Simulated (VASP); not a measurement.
# In2SbAs (R3m) in VASP: notebook

The runs below take In2SbAs through band structure, with PBEsol, HSE06.

All numbers are computed with VASP 6.6.1; they aren't measurements. Logs are shortened: lines on timing, memory, paths and dates and some standing lists are left out, and cuts for length are marked.

## 1. The structure

The structure is trigonal, space group R3m (No. 160). The conventional cell has a = 4.460 Å, b = 4.460 Å, c = 21.885 Å, α = 90.00°, β = 90.00°, γ = 120.00°. Around In (site symmetry 3m) lie 3 As at 2.70 Å and 1 Sb at 2.82 Å. In (site symmetry 3m) is surrounded by 1 As at 2.64 Å and 3 Sb at 2.77 Å. Sb (site symmetry 3m) is surrounded by 4 In at 2.77 to 2.82 Å. As (site symmetry 3m) is surrounded by 4 In at 2.64 to 2.70 Å.

The cell comes from a database or a generator and needn't be the stable form of this composition.

## 2. Band structure, PBEsol, non-collinear spin, zero start, spin-orbit coupling

Input file INCAR:

```
SYSTEM = In2SbAs
PREC = Accurate
ENCUT = 520
EDIFF = 1E-6
ISMEAR = 0
SIGMA = 0.02
LREAL = .False.
LASPH = .True.
NELM = 60
ALGO = Normal
ISIF = 2
LWAVE = .False.
LCHARG = .False.
MAGMOM = 0 0 0 0 0 0 0 0 0 0 0 0
LORBIT = 11
LSORBIT = .True.
GGA_COMPAT = .False.
GGA = PS
KPAR = 4
```

Input file KPOINTS:

```
Automatic mesh
0
Gamma
  9 9 9
  0 0 0
```

Input file POSCAR:

```
In2SbAs                                 
1.0
   -0.0000000000     -3.1536324818     -3.1536324818
   -3.1536324818     -0.0000000000     -3.1536324818
    3.1605455845      3.1605455845     -6.3141780761
  In              Sb              As            
     2     1     1
Direct
     0.6296811525893564    0.6296811525893564    0.1109565422316768
     0.1200774704507239    0.1200774704507239    0.6397675886480750
     0.5006737745017921    0.5006737745017921    0.4979786764946503
     0.9995676024581276    0.9995676024581276    0.0012971926255979
```

Input file KPOINTS_OPT:

```
path GLB1,BZGX,QFP1Z,LP
20
line-mode
reciprocal
 0.0000000000  0.0000000000  0.0000000000  G
 0.0000000000 -0.5000000000  0.0000000000  L

 0.0000000000 -0.5000000000  0.0000000000  L
 0.3749999999 -0.3125000000  0.1875000000  B1

 0.3125000000 -0.3125000000  0.5000000000  B
 0.0000000000  0.0000000000  0.5000000000  Z

 0.0000000000  0.0000000000  0.5000000000  Z
 0.0000000000  0.0000000000  0.0000000000  G

 0.0000000000  0.0000000000  0.0000000000  G
 0.3437500000 -0.3437500000  0.0000000000  X

 0.3437500000 -0.3125000000  0.3437500000  Q
 0.5000000000  0.0000000000  0.5000000000  F

 0.5000000000  0.0000000000  0.5000000000  F
 0.4687500001  0.0000000000  0.6562500000  P1

 0.4687500001  0.0000000000  0.6562500000  P1
 0.0000000000  0.0000000000  0.5000000000  Z

 0.0000000000 -0.5000000000  0.0000000000  L
 0.0000000000 -0.4687500001  0.3437500000  P
```

Potentials or basis: VASP PAW PBE potentials, release 64 (In_d, Sb, As).

Launch:

```sh
$ cat potpaw_PBE.64/In_d/POTCAR potpaw_PBE.64/Sb/POTCAR potpaw_PBE.64/As/POTCAR > POTCAR
$ mpirun -np 4 vasp_ncl > vasp.out
```

OUTCAR:

```text
SYSTEM = In2SbAs
   PREC = Accurate
   ENCUT = 520
   EDIFF = 1E-6
   ISMEAR = 0
   LREAL = .False.
   LASPH = .True.
   NELM = 60
   ISIF = 2
   LORBIT = 11
   LSORBIT = .True.
   GGA = PS

 ion  position               nearest neighbor table
   1  0.630  0.630  0.111-   4 2.70   4 2.70   4 2.70   3 2.82
   2  0.120  0.120  0.640-   4 2.64   3 2.77   3 2.77   3 2.77
   3  0.501  0.501  0.498-   2 2.77   2 2.77   2 2.77   1 2.82
   4  1.000  1.000  0.001-   2 2.64   1 2.70   1 2.70   1 2.70

  LATTYP: Found a trigonal (rhomboedric) cell.
 ALAT       =     7.7360804997
 COS(alpha) =     0.8338194471

  Lattice vectors:

 A1 = (   3.1605455845,   6.3141780663,  -3.1605455943)
 A2 = (   6.3141780663,   3.1605455845,  -3.1605455943)
 A3 = (   3.1605455845,   3.1605455845,  -6.3141780761)

Analysis of symmetry for initial positions (statically):
=====================================================================
 Subroutine PRICEL returns:
 Original cell was already a primitive cell.

 Routine SETGRP: Setting up the symmetry group for a
 trigonal (rhombohedral) supercell.

 Subroutine GETGRP returns: Found  6 space group operations
 (whereof  6 operations were pure point group operations)
 out of a pool of 12 trial point group operations.

The static configuration has the point symmetry C_3v.

Analysis of symmetry for dynamics (positions and initial velocities):
=====================================================================
 Subroutine PRICEL returns:
 Original cell was already a primitive cell.

 Routine SETGRP: Setting up the symmetry group for a
 trigonal (rhombohedral) supercell.

 Subroutine GETGRP returns: Found  6 space group operations
 (whereof  6 operations were pure point group operations)
 out of a pool of 12 trial point group operations.

The dynamic configuration has the point symmetry C_3v.

Analysis of structural, dynamic, and magnetic symmetry:
=====================================================================
 Subroutine PRICEL returns:
 Original cell was already a primitive cell.

 Routine SETGRP: Setting up the symmetry group for a
 trigonal (rhombohedral) supercell.

 Subroutine GETGRP returns: Found  6 space group operations
 (whereof  6 operations were pure point group operations)
 out of a pool of 12 trial point group operations.

The overall configuration has the point symmetry C_3v.

 Subroutine INISYM returns: Found  6 space group operations
 (whereof  6 operations are pure point group operations),
 and found     1 'primitive' translations

----------------------------------------------------------------------------------------

                                     Primitive cell

  volume of cell :     125.6628

  direct lattice vectors                    reciprocal lattice vectors
     0.000000000 -3.153632482 -3.153632482     0.079317036 -0.237777618 -0.079317036
    -3.153632482  0.000000000 -3.153632482    -0.237777618  0.079317036 -0.079317036
     3.160545584  3.160545584 -6.314178076     0.079143545  0.079143545 -0.079143545

  length of vectors
     4.459909827  4.459909827  7.736080504     0.262907930  0.262907930  0.137080641

  position of ions in fractional coordinates (direct lattice)
     0.629681153  0.629681153  0.110956542
     0.120077470  0.120077470  0.639767589
     0.500673775  0.500673775  0.497978676
     0.999567602  0.999567602  0.001297193

  ion indices of the primitive-cell ions
   primitive index   ion index
                 1           1
                 2           2
                 3           3
                 4           4

----------------------------------------------------------------------------------------

 KPOINTS: Automatic mesh

Automatic generation of k-mesh.
 Grid dimensions read from file:
[... 85 lines left out ...]
     AMIX_MAG =   1.60;   BMIX_MAG =  1.00
  volume/ion in A,a.u.               =      31.42       212.00
  Fermi-wavevector in a.u.,A,eV,Ry     =   1.079212  2.039415 15.846687  1.164699
  Thomas-Fermi vector in A             =   2.215171
   LORBIT       =     11    0 simple, 1 ext, 2 COOP (PROOUT), +10 PAW based schemes
   GGA     = PS    functional components
   LHFCALC =     F    Hartree Fock is set to
   AEXX    =    0.0000 exact exchange contribution
   IVDW    =     0    specifies the selected vdW correction
   LEPSILON=     F    determine dielectric tensor
   LRPA    =     F    only Hartree local field effects (RPA)
 Gauss-broadening in eV      SIGMA  =   0.02
  energy-cutoff  :      520.00
  volume of cell :      125.66
 maximum number of plane-waves:      6810
 NGX is ok and might be reduce to    36
   NGX = 17   NGY = 17   NGZ = 29

 number of electron      36.0000000 magnetization       0.0000000      0.0000000      0.0000000

 number of electron      35.9999998 magnetization      -0.0000000      0.0000000     -0.0000000

 number of electron      35.9999998 magnetization      -0.0000000      0.0000000      0.0000000

 Free energy of the ion-electron system (eV)
  ---------------------------------------------------
  ext. energy  EPLUGINS =         0.00000000
  ---------------------------------------------------
  free energy    TOTEN  =       -16.24172929 eV

  energy without entropy =      -16.24166770  energy(sigma->0) =      -16.24169849

 E-fermi :   4.7665     XC(G=0):  -8.9785

 val. band max:        4.7638647874   @ k =   0.0000   0.0000  -0.2222
 cond. band min:       4.7667247949   @ k =   0.0000   0.0000   0.2222
 fundamental gap:      0.0028600075
 Fermi energy:         4.7664549742

 k-point     1 :       0.0000    0.0000    0.0000
  band No.  band energies     occupation
      1     -10.4876      1.00000
      2     -10.4876      1.00000
      3     -10.4719      1.00000
      4     -10.4719      1.00000
      5     -10.2966      1.00000
      6     -10.2966      1.00000
[... 1117 lines left out ...]
     43       8.1345      0.00000
     44       8.2016      0.00000

 [... further k-points ...]

------------------------ aborting loop because EDIFF is reached ----------------------------------------

  FORCE on cell =-STRESS in cart. coord.  units (eV):
  Direction    XX          YY          ZZ          XY          YZ          ZX
  --------------------------------------------------------------------------------------
  -------------------------------------------------------------------------------------
  Total       -0.0139298     -0.0139298     -0.0139298     -0.0026484      0.0026484      0.0026484
  in kB       -0.1776021     -0.1776021     -0.1776021     -0.0337666      0.0337666      0.0337666
  external PRESSURE =      -0.1776021 kB  Pullay stress =       0.0000000 kB

 VOLUME and BASIS-vectors are now :
 -----------------------------------------------------------------------------
  energy-cutoff  :      520.00
  volume of cell :      125.66
      direct lattice vectors                 reciprocal lattice vectors
     0.000000000 -3.153632482 -3.153632482     0.079317036 -0.237777618 -0.079317036
    -3.153632482  0.000000000 -3.153632482    -0.237777618  0.079317036 -0.079317036
     3.160545584  3.160545584 -6.314178076     0.079143545  0.079143545 -0.079143545

 POSITION                                       TOTAL-FORCE (eV/Angst)
 -----------------------------------------------------------------------------------
     -1.63510     -1.63510     -4.67217        -0.005983     -0.005983      0.005983
      1.64333      1.64333     -4.79697         0.009860      0.009860     -0.009860
     -0.00506     -0.00506     -6.30221        -0.004668     -0.004668      0.004668
     -3.14817     -3.14817     -6.31273         0.000791      0.000791     -0.000791
 -----------------------------------------------------------------------------------
    total drift:                               -0.000108     -0.000108      0.000106

  FREE ENERGIE OF THE ION-ELECTRON SYSTEM (eV)
  ---------------------------------------------------
  free  energy   TOTEN  =       -16.2417292859 eV

  energy  without entropy=      -16.2416677028  energy(sigma->0) =      -16.24169849

 Spin-Orbit-Coupling matrix elements

 Ion:    1  E_soc:     -0.0720888
 l=   1
     0.0000000    -0.0055924    -0.0055924
    -0.0055924     0.0000000    -0.0055924
    -0.0055924    -0.0055924     0.0000000
 l=   2
     0.0000000    -0.0012831     0.0000000    -0.0012831    -0.0051393
    -0.0012831     0.0000000    -0.0038544    -0.0012831    -0.0012848
     0.0000000    -0.0038544     0.0000000    -0.0038544     0.0000000
    -0.0012831    -0.0012831    -0.0038544     0.0000000    -0.0012848
    -0.0051393    -0.0012848     0.0000000    -0.0012848     0.0000000
 l=   3
     0.0000000     0.0000000     0.0000000     0.0000000     0.0000000     0.0000000     0.0000000
     0.0000000     0.0000000     0.0000000     0.0000000     0.0000000     0.0000000     0.0000000
     0.0000000     0.0000000     0.0000000     0.0000000     0.0000000     0.0000000     0.0000000
     0.0000000     0.0000000     0.0000000     0.0000000     0.0000000     0.0000000     0.0000000
[... 49 lines left out ...]
 l=   2
     0.0000000    -0.0000004     0.0000000    -0.0000004    -0.0000018
    -0.0000004     0.0000000    -0.0000013    -0.0000004    -0.0000004
     0.0000000    -0.0000013     0.0000000    -0.0000013     0.0000000
    -0.0000004    -0.0000004    -0.0000013     0.0000000    -0.0000004
    -0.0000018    -0.0000004     0.0000000    -0.0000004     0.0000000
 l=   3
     0.0000000     0.0000000     0.0000000     0.0000000     0.0000000     0.0000000     0.0000000
     0.0000000     0.0000000     0.0000000     0.0000000     0.0000000     0.0000000     0.0000000
     0.0000000     0.0000000     0.0000000     0.0000000     0.0000000     0.0000000     0.0000000
     0.0000000     0.0000000     0.0000000     0.0000000     0.0000000     0.0000000     0.0000000
     0.0000000     0.0000000     0.0000000     0.0000000     0.0000000     0.0000000     0.0000000
     0.0000000     0.0000000     0.0000000     0.0000000     0.0000000     0.0000000     0.0000000
     0.0000000     0.0000000     0.0000000     0.0000000     0.0000000     0.0000000     0.0000000

 total charge

# of ion       s       p       d       tot
------------------------------------------
    1        0.859   0.661   9.875  11.394
    2        0.866   0.748   9.873  11.486
    3        1.136   1.351   0.021   2.508
    4        1.233   1.505   0.019   2.758
--------------------------------------------------
tot          4.094   4.264  19.788  28.146

 magnetization (x)

# of ion       s       p       d       tot
------------------------------------------
    1        0.000   0.000   0.000   0.000
    2        0.000   0.000   0.000   0.000
    3        0.000   0.000   0.000   0.000
    4        0.000   0.000   0.000   0.000
--------------------------------------------------
tot          0.000   0.000   0.000   0.000

 magnetization (y)

# of ion       s       p       d       tot
------------------------------------------
    1        0.000   0.000   0.000   0.000
    2        0.000   0.000   0.000   0.000
    3        0.000   0.000   0.000   0.000
    4        0.000   0.000   0.000   0.000
--------------------------------------------------
tot          0.000   0.000   0.000   0.000

 magnetization (z)

# of ion       s       p       d       tot
------------------------------------------
    1        0.000   0.000   0.000   0.000
    2        0.000   0.000   0.000   0.000
    3        0.000   0.000   0.000   0.000
    4        0.000   0.000   0.000   0.000
--------------------------------------------------
tot          0.000   0.000   0.000   0.000
```

Wall time 9.4 min (4 MPI ranks of Intel Xeon 6975P-C (Granite Rapids), shared host); peak memory 2.1 GiB.

Results:

```yaml
Free_energy: -16.2417 eV
Pressure: 0.0 GPa
Largest_force: 0.017 eV/Å
Net_moment: 0.00 μB per cell
Valence_electrons_inside_the_program's_atomic_spheres: In 11.39, 11.49; Sb 2.51; As 2.76
```

Forces on the atoms (eV/Å):
```
In  -0.006 -0.006  0.006
In   0.010  0.010 -0.010
Sb  -0.005 -0.005  0.005
As   0.001  0.001 -0.001
```

Moments on the atoms (μB; x, y, z):
```
In  0.00 0.00 0.00
In  0.00 0.00 0.00
Sb  0.00 0.00 0.00
As  0.00 0.00 0.00
```

Caveat: the PAW data sets were made with another functional, which shifts forces and pressure a little.

(Part 1 of 2 ends here.)
